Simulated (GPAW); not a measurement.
Crystal: AlCl.

```
Al Cl
1.0
     0.00000    2.84863    2.84863
     2.84863    0.00000    2.84863
     2.84863    2.84863    0.00000
Al Cl
1 1
Cartesian
  2.8486 2.8486 2.8486
  0.0000 0.0000 0.0000
```

The cell was built by a generator and needn't be a form met in nature.

```yaml
Program: GPAW 26.7.0
Task: relaxation of cell and atoms
Functional: r2SCAN
Potentials_or_basis: GPAW PAW data sets (gpaw-data 1.2.1)
Cutoff: 600 eV
Basis: pw
k_mesh: 8 × 8 × 8
Occupations: fermi-dirac, width 0.05 eV
Spin: no spin polarisation
```

At the start: pressure 5.8 GPa; volume 23.12 Å³/atom.

Q: How do energy, volume and symmetry change on relaxing?

A: Over 4 steps the energy falls by 83.6 meV/atom and the volume is 28.18 Å³/atom (+21.9 %); space group Fm-3m (No. 225, to 0.05 Å).

Step by step:
```csv
step,energy change (eV),largest force (eV/Å),pressure (GPa),volume (Å³)
1,0.0000,0.0000,5.79,46.23
2,-0.0288,0.0000,5.09,47.07
3,-0.1627,0.0000,0.69,54.77
4,-0.1671,0.0000,0.05,56.36
```

Final structure:
```
Al Cl
1.0
     0.00000    3.04314    3.04314
     3.04314    0.00000    3.04314
     3.04314    3.04314    0.00000
Al Cl
1 1
Direct
  0.50000 0.50000 0.50000
  0.00000 0.00000 0.00000
```

Caveat: the real-space grid changes only in steps as the cell moves; the volume moved by over 15 % at a fixed basis, so the end points are rough; the PAW data sets were made with another functional, which shifts forces and pressure a little.

Run time: the r2SCAN cell relaxation behind this (2 atoms in its input) took 3.1 min on one thread of Arm Neoverse V2. The host was shared, so the time is rough.
